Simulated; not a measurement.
Level of theory: DFT PBE, scalar-relativistic, plane waves, PAW. Settings: cutoff 420 eV, Γ-centred meshes spaced at most about 0.3 Å⁻¹, and about 0.25 Å⁻¹ or finer for metals (2π included), Gaussian smearing. No spin polarisation.

All energies are static (0 K, no zero-point motion).

Task: Which of these relaxed structures of La2NbO5 is the lowest in energy?
A. Space group I4/m (No. 87), tetragonal, a = 9.031 Å, c = 6.195 Å. La has 8 O at 2.43–2.62 Å and 2 Nb at 3.54 Å; Nb is surrounded by 4 O at 1.94 Å, 1 Nb at 2.80 Å, 1 Nb at 3.40 Å and 4 La at 3.54 Å; O on a site of symmetry 1 is surrounded by 1 Nb at 1.94 Å, 3 La at 2.57–2.62 Å and 5 O at 2.71–3.03 Å; O on a site of symmetry -4 is surrounded by 4 La at 2.43 Å and 6 O at 2.92–3.10 Å.
B. Space group I4mm (No. 107), tetragonal, a = 3.979 Å, c = 15.984 Å. La on its first site is surrounded by 4 O at 2.41 Å, 4 O at 2.70 Å and 4 Nb at 3.63 Å; around La on its second site lie 4 O at 2.32 Å and 4 O at 3.10 Å; Nb has 1 O at 1.84 Å, 4 O at 2.04 Å and 4 La at 3.63 Å; around O on a site of symmetry 4mm lies 1 Nb at 1.84 Å; 2 more sites not described.
C. Space group I-4m2 (No. 119), tetragonal, a = 4.012 Å, c = 14.163 Å. Around La lie 2 O at 2.38 Å, 9 O at 2.85–3.08 Å and 4 Nb at 3.63 Å; around Nb lie 6 O at 1.97–2.01 Å and 8 La at 3.63 Å; O on a site of symmetry 2mm is surrounded by 2 Nb at 2.01 Å, 8 O at 2.76–2.86 Å and 4 La at 2.97–3.08 Å; O on a second site of symmetry 2mm has 1 Nb at 1.97 Å, 2 O at 2.55 Å, 4 O at 2.76–2.86 Å and 5 La at 2.85 Å; 1 more site not described.

Result: A. The next of these, B, lies 55 meV/atom higher. Counting O atoms around La and Nb (those within 1.25 times the shortest such distance or 1.15 times the sum of covalent radii, 1.27 where that leaves under three; a plus sign parts nearer from farther groups): A has La 8, Nb 4; B has La 4+4, Nb 1+4; C has La 2+9, Nb 6. All come from invented guesses.

In I4mm, I-4m2 an odd number of electrons in the primitive cell allows no gap without spin; a larger cell or a magnetic state could open one. A magnetic state wasn't ruled out in cells without spin, among them I4mm, I-4m2. Cells relaxed within their symmetry can be saddle points. Some structure types and database cells were kept out of the candidates from the start, so a known form may be missing.
